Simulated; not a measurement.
input.yaml

```yaml
crystal:
  lattice:
    - [0.0, 2.9028949124, 2.9028949124]
    - [2.9028949124, 0.0, 2.9028949124]
    - [2.9028949124, 2.9028949124, 0.0]
  atoms:
    - { symbol: Sr, position: [0.0, 0.0, 0.0] }
hamiltonian:
  xc: lda
  pseudopotentials:
    kind: paw_fr
    paw:
      Sr: "pseudopotentials/Sr.paw"
basis:
  ecutwfc: 420
  fft_grid_basis: typed
kpoints:
  mp_grid: { grid: [9, 9, 9], shift: [0, 0, 0] }
magnetization:
  noncollinear: true
  spin_orbit: true
scf:
  occupations: { method: fermi_dirac, width: 0.1 }
```

Output

```
Warning: the record states the generating functional pbe (its physics header spells it `PBE`), which answers neither for hamiltonian.xc's functional nor for the lda family's — results may be inconsistent (PPs are generated against a specific XC)
Engine: dft, aarch64-unknown-linux-gnu
Pseudopotentials: kind: paw_fr
Pseudopotential: Sr, paw_fr, valence charge 10, recommended cutoff 420 eV (normal) 
Functional definition: SPW92
  exchange = slater_x
  correlation = pw_c
non-collinear run that drives no moment, with spin-orbit: no starting moment large enough to seed its density (crystal.atoms[].spin), no starting occupations that ask for one, no magnetisation constraint and no magnetic field, so the semilocal B_xc is pinned to zero
Crystal: 1 atoms, lattice volume = 48.924 Å³
Basis set: ecut = 420 eV, 941 PW (Γ)
Bands: 18, of which v1, the nominal top of the filled ones, is band 10 counted from 1 (9 counted from 0)
Symmetry: 48 space group operations + 48 with time reversal
Magnetic group: BNS 225.117 (UNI 1619), of the structure as read, at distance tolerance 3.7e-5 Å
k-points: 35 of 729
Projection manifold: j_resolved (fully-relativistic pseudo-atomic orbitals)
Non-local potential: Sr, projectors of the file, l = 0: 3, l = 1: 4, l = 2: 4
PAW form: soft (Blöchl's): semilocal exchange-correlation on the pseudo side does not see the compensation charge
PAW frozen core: Sr, regenerated for the run's functional, and the local potential with it (the file was generated under x = pbe(κ = 0.804, μ = 0.2195149727645171), c = pbe(β = 0.06672455060314922))
PAW one-centre angular grid: Sr, 110 points (default); XC on 64 Gauss nodes
Initial density: superposition of atomic densities (chi_scale 0.1, normalization cell)
Initial wavefunctions: pseudopotential atomic-orbital guess
Functional: x = slater, c = lda
SCF iter   1: F=—  HF=-3444.922506 eV  |F-HF|=—  |Δ(HF+E_count)|=         —  Δρ=3.45e-3  dr2=9.59e-3  dr2_m=0.00e0 (ungated)  ethr=3.10e-3  |M|=0.00e0 ∫|m|=0.00e0 μB  |m|>n=0.0e0 m-floor=0.0e0 τ_xc=0.0e0  β_m=0.30  ⟨swp⟩=7.6  Hψ=2167  notcnv=0
SCF iter   2: F=—  HF=-3444.923060 eV  |F-HF|=—  |Δ(HF+E_count)|=   5.54e-4  Δρ=2.82e-3  dr2=6.78e-3  dr2_m=0.00e0 (ungated)  ethr=9.59e-5  |M|=0.00e0 ∫|m|=0.00e0 μB  |m|>n=0.0e0 m-floor=0.0e0 τ_xc=0.0e0  β_m=0.48  ⟨swp⟩=1.3  Hψ=473  notcnv=0
SCF iter   3: F=—  HF=-3444.923167 eV  |F-HF|=—  |Δ(HF+E_count)|=   1.07e-4  Δρ=8.85e-4  dr2=7.89e-4  dr2_m=0.00e0 (ungated)  ethr=6.78e-5  |M|=0.00e0 ∫|m|=0.00e0 μB  |m|>n=0.0e0 m-floor=0.0e0 τ_xc=0.0e0  β_m=0.66  ⟨swp⟩=1.0  Hψ=315  notcnv=0
SCF iter   4: F=—  HF=-3444.923058 eV  |F-HF|=—  |Δ(HF+E_count)|=   1.09e-4  Δρ=1.78e-4  dr2=6.47e-6  dr2_m=0.00e0 (ungated)  ethr=7.89e-6  |M|=0.00e0 ∫|m|=0.00e0 μB  |m|>n=0.0e0 m-floor=0.0e0 τ_xc=0.0e0  β_m=0.72  ⟨swp⟩=2.0  Hψ=439  notcnv=0
SCF iter   5: F=—  HF=-3444.923063 eV  |F-HF|=—  |Δ(HF+E_count)|=   5.12e-6  Δρ=3.92e-5  dr2=8.32e-7  dr2_m=0.00e0 (ungated)  ethr=6.47e-8  |M|=0.00e0 ∫|m|=0.00e0 μB  |m|>n=0.0e0 m-floor=0.0e0 τ_xc=0.0e0  β_m=0.77  ⟨swp⟩=2.1  Hψ=387  notcnv=0
SCF iter   6: F=-3444.923062 eV  HF=-3444.923062 eV  |F-HF|=9.48e-9  |Δ(HF+E_count)|=   3.13e-7  Δρ=5.89e-6  dr2=1.42e-8  dr2_m=0.00e0 (ungated)  ethr=1.00e-9  |M|=0.00e0 ∫|m|=0.00e0 μB  |m|>n=0.0e0 m-floor=0.0e0 τ_xc=0.0e0  ⟨swp⟩=1.4  Hψ=995  notcnv=0
SCF 1 converged in 6 iterations: F = -3444.923062 eV  dr2 = 1.42e-8
SCF converged after 6 iterations
Magnetization: |M| = 0.0000 μB,  M = (+0.0000, +0.0000, +0.0000) μB
Absolute magnetization: 0.0000 μB (∫|m|)
  site 0: m = (+0.0000, +0.0000, +0.0000) μB, |m| = 0.0000 μB  (R = 1.69 Å)
Free energy (F): -3444.923062 eV
Harris-Foulkes:  -3444.923062 eV  (|F-HF|=9.48e-9)
Internal energy: -3444.880997 eV  (E = F + TS)
E sigma→0 (E₀):  -3444.902029 eV
Entropy (-TS):   -0.042066 eV (-42.066 meV/atom)
Fermi energy:    5.699761 eV
--- Per-component energies (eV) ---
  E_band       = -127.998148
  E_kinetic    = 242.516881
  E_local      = -742.882073  (includes V_loc(G=0)·N_el)
  E_nonlocal   = 207.150257
  E_hartree    = 183.981752
  E_xc         = -169.573743
  E_vxc        = -159.214608  (∫ρ·V_xc dr)
  E_paw        = -2597.795379  (= ΣΔE_a)
  E_vpaw       = -43.529282  (= ΣTr[D̂ρ^β])
  E_aug_tail   = -0.000002  (compensation charges beyond the density's cutoff)
  E_ewald      = -568.573703
  E_core_change = 0.295015  (= ΣΔE_core)
  E_smearing   = -0.042066  (= −TS)
  E_closure    = -0.000000  (closes the sum)
  Σ components = -3444.923062   (vs F -3444.923062, Δ=0.00e0)
```

A run of the calculation behind this took 0.8 s of wall time on 4 threads (processor not recorded). The program was a development build.
